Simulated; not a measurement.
## Two states of MnAs

```yaml
crystal:
  lattice:
    - [2.60604, 2.60604, 0.00000]
    - [-2.60604, 2.60604, 0.00000]
    - [0.00000, 0.00000, 5.21207]
  atoms:
    - { symbol: Mn, position: [0.00000, 0.00000, 0.00000] }
    - { symbol: Mn, position: [0.50000, 0.50000, 0.50000] }
    - { symbol: As, position: [0.00000, 0.00000, 0.50000] }
    - { symbol: As, position: [0.50000, 0.50000, 0.00000] }
```

Level: PBE, with U_eff = 2.44 eV on Mn d (all-electron-ortho-atomic projectors); 420 eV; 6×6×5 Γ-centred mesh; fermi-dirac occupations (width 0.0923 eV); the program, fixed geometry.

State A: Mn1 up, Mn2 down (collinear spin). State B: Mn1 up, Mn2 up (collinear spin).

Task: Which state is lower, and how do they differ?

Result: State B is lower by 37.9 meV an atom at zero smearing; in free energy at this smearing B lies -35.9 meV an atom from A.

```csv
state,free energy (meV/atom),largest moment in a small sphere (μB),net moment (μB/cell),gap on mesh (eV),pressure (GPa),largest force (eV/Å)
A,35.9,3.98,0.00,metal,4.9,0.00
B,0.0,4.03,8.05,metal,5.2,0.00
```

Origin: a known structure type with other elements, at an estimated volume, so it need not be a known compound.

Cost: of two timed runs behind this (inputs of 4 atoms), the shorter needed 35 s of wall time and the longer 52 s, on one thread of Arm Neoverse V2. Launch command: `dft run input.yaml --threads 1 --pin off --max-ram 2560MiB --backend cpu --events-out ev --progress --plain --runs-dir out`. The hosts were shared, and the program was a development build.
